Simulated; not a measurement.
**Structure optimisation: arsenic, fcc**

The calculation used an electronic-structure code, DFT, PBE, plane waves (420 eV) with PAW, scalar-relativistic.

k-point mesh 13×13×13, Fermi-Dirac smearing 0.1 eV, no spin polarisation. Cell and atoms relax.

Starting structure:

```
CELL_PARAMETERS angstrom
0.00000 2.09161 2.09161
2.09161 0.00000 2.09161
2.09161 2.09161 0.00000
ATOMIC_POSITIONS crystal
As 0.00000 0.00000 0.00000
```

What cell does the relaxation end in?

Fm-3m with a = 4.261 Å; 19.34 Å³ per atom against 18.30 at the start (5.7 %).

How much energy does the relaxation gain?

15.4 meV per atom.

Timing: the PBE relaxation behind this needed 8.8 s (wall time) on one thread (processor not recorded). The program was a development build.
